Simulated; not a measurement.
A crystal relaxed with r2SCAN has space group F-43m (No. 216) and a = 5.194 Å.

```
atom  site       x       y       z
  Xx    4a  0.0000  0.0000  0.0000
   H    4d  0.2500  0.2500  0.7500
```

r2SCAN gives an indirect gap of 4.05 eV, from W to L; the least direct gap is 4.75 eV at L. The HSE06 gap is indirect, 4.62 eV (W to L), below the direct gap of 5.38 eV at L. Meshes: r2SCAN 8×8×8, HSE06 6×6×6. r2SCAN's ε∞ is 2.6 in all directions.

**Question.** Which element is Xx?
A. K
B. Cs
C. Rb
D. Na

**Answer.** D. Xx is Na: NaH built on the zincblende prototype. Na has 4 H at 2.25 Å; H has 4 Na at 2.25 Å.

Note: simulated data, non-magnetic, for a generated structure that need not be the stable one.

The meshes of the hybrids are coarse, so their gaps aren't converged to the digits shown.

Run times: 8 timed runs behind this (inputs of 2 atoms) needed 0.85 to 18 s of wall time each (median 5.5 s), on 2 threads of Arm Neoverse V1. The hosts were shared, and the program was a development build.
